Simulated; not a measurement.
input.yaml

```yaml
crystal:
  lattice:
    - [5.5275308745, 0.0, 0.0]
    - [-2.7637654372, 4.7869821575, 0.0]
    - [0.0, 0.0, 3.4583974968]
  atoms:
    - { symbol: Lu, position: [1.0, 0.0, 0.0] }
    - { symbol: Lu, position: [0.3333333333, 0.6666666667, 0.5] }
    - { symbol: Lu, position: [0.6666666667, 0.3333333333, 0.5] }
hamiltonian:
  xc: rpbe
  pseudopotentials:
    kind: paw
    paw:
      Lu: "pseudopotentials/Lu.paw"
basis:
  ecutwfc: 420
  fft_grid_basis: typed
kpoints:
  mp_grid: { grid: [9, 9, 12], shift: [0, 0, 0] }
magnetization:
  spin_polarized: false
scf:
  occupations: { method: fermi_dirac, width: 0.1 }
output:
  write_density: true
  write_potential: true
  elf: true
  volumetric_format: npy
```

and its output:

```
Engine: dft, aarch64-unknown-linux-gnu
Pseudopotentials: kind: paw
Pseudopotential: Lu, paw, valence charge 25, recommended cutoff 420 eV (normal) 
Functional definition: RPBE
  parameter kappa = 0.804
  parameter beta = 0.06672455060314922
  exchange = rpbe_x(kappa = kappa, mu = beta*pi^2/3)
  correlation = pbe_c(beta = beta)
Crystal: 3 atoms, lattice volume = 91.510 Å³
Basis set: ecut = 420 eV, 1769 PW (Γ)
Bands: 45, of which v1, the nominal top of the filled ones, is band 38 counted from 1 (37 counted from 0)
Symmetry: 24 space group operations
Space group: P6/mmm (ITA 191), of the structure as read, at distance tolerance 4.5e-5 Å
k-points: 84 of 972
Non-local potential: Lu, projectors of the file, l = 0: 3, l = 1: 2, l = 2: 2, l = 3: 3
PAW form: soft (Blöchl's): semilocal exchange-correlation on the pseudo side does not see the compensation charge
PAW frozen core: Lu, regenerated for the run's functional, and the local potential with it (the file was generated under x = pbe(κ = 0.804, μ = 0.2195149727645171), c = pbe(β = 0.06672455060314922))
PAW one-centre angular grid: Lu, 590 points (default); XC on 64 Gauss nodes
Initial density: superposition of atomic densities (neutral atoms: chi_scale 0, normalization atom), corrected by the library's trained network
Initial wavefunctions: pseudopotential atomic-orbital guess
Functional: x = rpbe, c = pbe(β = 0.06672455060314922)
SCF iter   1: F=—  HF=-44234.049117 eV  |F-HF|=—  |Δ(HF+E_count)|=         —  Δρ=3.44e-3  dr2=9.93e-3  ethr=1.77e-3  ⟨swp⟩=6.4  Hψ=14951  notcnv=0
SCF iter   2: F=—  HF=-44234.042407 eV  |F-HF|=—  |Δ(HF+E_count)|=   6.71e-3  Δρ=2.41e-3  dr2=5.42e-3  ethr=1.32e-5  ⟨swp⟩=3.1  Hψ=10094  notcnv=0
SCF iter   3: F=—  HF=-44234.039004 eV  |F-HF|=—  |Δ(HF+E_count)|=   3.40e-3  Δρ=1.88e-3  dr2=3.47e-3  ethr=7.22e-6  ⟨swp⟩=3.1  Hψ=8820  notcnv=0
SCF iter   4: F=—  HF=-44234.039792 eV  |F-HF|=—  |Δ(HF+E_count)|=   7.88e-4  Δρ=6.12e-4  dr2=2.05e-4  ethr=4.63e-6  ⟨swp⟩=2.2  Hψ=7115  notcnv=0
SCF iter   5: F=—  HF=-44234.039348 eV  |F-HF|=—  |Δ(HF+E_count)|=   4.44e-4  Δρ=2.23e-4  dr2=1.72e-5  ethr=2.74e-7  ⟨swp⟩=3.3  Hψ=9481  notcnv=0
SCF iter   6: F=—  HF=-44234.039235 eV  |F-HF|=—  |Δ(HF+E_count)|=   1.14e-4  Δρ=5.22e-5  dr2=2.51e-6  ethr=2.30e-8  ⟨swp⟩=3.0  Hψ=9544  notcnv=0
SCF iter   7: F=—  HF=-44234.039233 eV  |F-HF|=—  |Δ(HF+E_count)|=   1.99e-6  Δρ=5.08e-5  dr2=1.61e-6  ethr=3.34e-9  ⟨swp⟩=3.0  Hψ=9608  notcnv=0
SCF iter   8: F=—  HF=-44234.039230 eV  |F-HF|=—  |Δ(HF+E_count)|=   2.93e-6  Δρ=1.43e-5  dr2=1.03e-7  ethr=1.33e-10  ⟨swp⟩=6.6  Hψ=21937  notcnv=0
SCF iter   9: F=—  HF=-44234.039230 eV  |F-HF|=—  |Δ(HF+E_count)|=   2.20e-7  Δρ=3.70e-6  dr2=1.54e-8  ethr=1.33e-10  ⟨swp⟩=4.2  Hψ=12627  notcnv=0
SCF iter  10: F=-44234.039230 eV  HF=-44234.039230 eV  |F-HF|=8.00e-11  |Δ(HF+E_count)|=   1.21e-7  Δρ=9.47e-7  dr2=6.60e-10  ethr=2.05e-11  ⟨swp⟩=5.9  Hψ=16685  notcnv=0
SCF 1 converged in 10 iterations: F = -44234.039230 eV  dr2 = 6.60e-10
SCF converged after 10 iterations
Free energy (F): -44234.039230 eV
Harris-Foulkes:  -44234.039230 eV  (|F-HF|=8.00e-11)
Internal energy: -44233.868599 eV  (E = F + TS)
E sigma→0 (E₀):  -44233.953914 eV
Entropy (-TS):   -0.170631 eV (-56.877 meV/atom)
Fermi energy:    13.085085 eV
--- Per-component energies (eV) ---
  E_band       = -68.004989
  E_kinetic    = 1250.666224
  E_local      = -20553.189308  (includes V_loc(G=0)·N_el)
  E_nonlocal   = 1726.145185
  E_hartree    = 8609.945566
  E_xc         = -653.591061
  E_vxc        = -771.540931  (∫ρ·V_xc dr)
  E_paw        = -22159.020616  (= ΣΔE_a)
  E_vpaw       = 1060.024408  (= ΣTr[D̂ρ^β])
  E_aug_tail   = 0.000110  (compensation charges beyond the density's cutoff)
  E_ewald      = -12454.339725
  E_core_change = -0.484972  (= ΣΔE_core)
  E_smearing   = -0.170631  (= −TS)
  E_closure    = -0.000000  (closes the sum)
  Σ components = -44234.039230   (vs F -44234.039230, Δ=0.00e0)
--- Band table (eV; the first three rows and the last of 84) ---
  k-point 0: bands = ["-43.2769", "-43.2348", "-43.1581", "-14.1190", "-14.1190", "-13.9042", "-13.9042", "-13.8390", "-13.7491", "-13.6800", "-13.6800", "-13.6344", "7.2398", "7.9404", "7.9483", "7.9735", "7.9735", "8.0037", "8.0054", "8.0054", "8.0133", "8.0133", "8.0252", "8.0252", "8.0346", "8.0463", "8.0495", "8.1122", "8.1171", "8.1180", "8.1180", "8.1346", "8.1346", "8.1604", "12.0842", "13.0232", "13.0232", "13.0751", "13.0751", "13.2650", "15.1533", "15.9973", "15.9973", "16.4692", "16.4692"]
  k-point 1: bands = ["-43.2763", "-43.2342", "-43.1575", "-14.1170", "-14.1170", "-13.8991", "-13.8991", "-13.8558", "-13.7651", "-13.6819", "-13.6819", "-13.6524", "7.3626", "7.9412", "7.9488", "7.9756", "7.9756", "8.0001", "8.0072", "8.0072", "8.0125", "8.0125", "8.0245", "8.0245", "8.0351", "8.0453", "8.0463", "8.1122", "8.1170", "8.1202", "8.1202", "8.1337", "8.1337", "8.1562", "12.2093", "12.9920", "12.9920", "13.0156", "13.0156", "13.4676", "15.2679", "15.8325", "15.8325", "16.4588", "16.4588"]
  k-point 2: bands = ["-43.2744", "-43.2325", "-43.1560", "-14.1115", "-14.1115", "-13.9013", "-13.8845", "-13.8845", "-13.8086", "-13.7013", "-13.6880", "-13.6880", "7.7187", "7.9450", "7.9502", "7.9817", "7.9817", "7.9911", "8.0100", "8.0100", "8.0117", "8.0117", "8.0233", "8.0233", "8.0339", "8.0374", "8.0463", "8.1120", "8.1165", "8.1265", "8.1265", "8.1314", "8.1314", "8.1454", "12.5119", "12.8477", "12.8477", "12.9047", "12.9047", "14.0649", "15.5988", "15.6213", "15.6213", "16.1322", "16.1322"]
  k-point 83: bands = ["-43.2462", "-43.2462", "-43.1496", "-14.1718", "-14.0549", "-14.0549", "-13.9171", "-13.9171", "-13.8548", "-13.7757", "-13.7757", "-13.6949", "7.9724", "7.9724", "7.9724", "7.9861", "7.9861", "7.9917", "7.9917", "8.0069", "8.0134", "8.0134", "8.0290", "8.0328", "8.0328", "8.0466", "8.1101", "8.1143", "8.1163", "8.1217", "8.1217", "8.1519", "8.1519", "11.1354", "11.9257", "11.9257", "12.5852", "12.5852", "12.8169", "14.6961", "14.6961", "15.0640", "15.0640", "15.4429", "16.8307"]
```

Timing: the run behind this (3 atoms in its input) needed 16 s of wall time on 2 threads of Arm Neoverse V2. The host was shared, so the time is rough. The program was a development build.
